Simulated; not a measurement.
Computed with DFT PBE, scalar-relativistic, plane waves, PAW. Settings: cutoff 420 eV, Γ-centred meshes spaced at most about 0.3 Å⁻¹, and about 0.25 Å⁻¹ or finer for metals (2π included), Gaussian smearing. No spin polarisation.

These are static total energies at zero pressure.

Two forms of Hg2H2Pd were relaxed alike.

1.

```cif
data_structure
_symmetry_space_group_name_H-M 'I4/mmm'
_symmetry_Int_Tables_number 139
_cell_length_a 3.1635
_cell_length_b 3.1635
_cell_length_c 13.6112
_cell_angle_alpha 90.000
_cell_angle_beta 90.000
_cell_angle_gamma 90.000
_cell_volume 136.21
loop_
_atom_site_label
_atom_site_type_symbol
_atom_site_symmetry_multiplicity
_atom_site_Wyckoff_symbol
_atom_site_fract_x
_atom_site_fract_y
_atom_site_fract_z
_atom_site_occupancy
Hg1 Hg 4 e 0.50000 0.50000 0.36389 1
H1 H 4 d 0.00000 0.50000 0.25000 1
Pd1 Pd 2 b 0.50000 0.50000 0.00000 1
```

2.

```cif
data_structure
_symmetry_space_group_name_H-M 'P-3m1'
_symmetry_Int_Tables_number 164
_cell_length_a 3.0224
_cell_length_b 3.0224
_cell_length_c 9.9411
_cell_angle_alpha 90.000
_cell_angle_beta 90.000
_cell_angle_gamma 120.000
_cell_volume 78.65
loop_
_atom_site_label
_atom_site_type_symbol
_atom_site_symmetry_multiplicity
_atom_site_Wyckoff_symbol
_atom_site_fract_x
_atom_site_fract_y
_atom_site_fract_z
_atom_site_occupancy
Hg1 Hg 2 d 0.66667 0.33333 0.83270 1
H1 H 2 d 0.66667 0.33333 0.43520 1
Pd1 Pd 1 b 0.00000 0.00000 0.50000 1
```

**Question.** Which would you expect to be lower, and how large is the difference?

**Answer.** Cell 2 is lower, by 0.36 eV/atom. Cell 1 has space group I4/mmm (No. 139), 13.6 Å³/atom and no gap on its mesh; cell 2 has space group P-3m1 (No. 164), 15.7 Å³/atom and no gap. Counting H atoms around Hg and Pd (those within 1.25 times the shortest such distance or 1.15 times the sum of covalent radii, 1.27 where that leaves under three; a plus sign parts nearer from farther groups; the shortest distance is added where it exceeds 1.18 times the sum of covalent radii), cell 1 has Hg 4, Pd 8 from 3.8 Å and cell 2 has Hg 3+1 from 3.2 Å, Pd 6. Even the lower one lies +0.05 eV/atom against the reference forms of the elements (uncorrected), a margin that errors in the energy of the gaseous reference can exceed. In cell 1, around Hg lie 4 H at 2.21 Å and 4 Pd at 2.90 Å; H is surrounded by 4 Hg at 2.21 Å and 4 H at 2.24 Å; around Pd lie 8 Hg at 2.90 Å and 4 Pd at 3.16 Å. In cell 2, Hg is surrounded by 6 Hg at 3.02 Å and 3 H at 3.18 Å; around H lie 3 Pd at 1.86 Å, 3 H at 2.17 Å, 6 H at 3.02 Å and 3 Hg at 3.18 Å; Pd has 6 H at 1.86 Å. Both come from invented guesses.

No dispersion correction is applied, so the spacing and binding between layers, chains or molecules are poorly described (P-3m1), and this can change margins and order among such cells. Spin–orbit coupling, which can matter for Hg, is left out. With hydrogen, zero-point motion can shift such differences by 10 meV/atom or more. Cells relaxed within their symmetry can be saddle points.
